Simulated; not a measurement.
Structure optimisation: iridium, simple cubic

All numbers below come from DFT, BLYP, plane waves (420 eV) with PAW, scalar-relativistic. (PAW data from PBE, frozen cores regenerated.)

k-point mesh 13×13×13, Fermi-Dirac smearing 0.1 eV, no spin polarisation. Cell and atoms relax.

Starting structure:

```
Ir
1.0
     2.48152    0.00000    0.00000
     0.00000    2.48152    0.00000
     0.00000    0.00000    2.48152
Ir
1
Direct
  0.00000 0.00000 0.00000
```

**Question.** The pressure at the start is 49.4 GPa. By how much does the volume change?

**Answer.** From 15.28 to 17.93 Å³ per atom, 17.3 %. The final cell has a = 2.617 Å.

**Question.** How much energy does the relaxation gain?

**Answer.** 348.6 meV per atom.

Timing: the BLYP relaxation behind this took 2.9 s of wall time on 2 threads of Arm Neoverse V2. The host was shared with other jobs. The program was a development build.
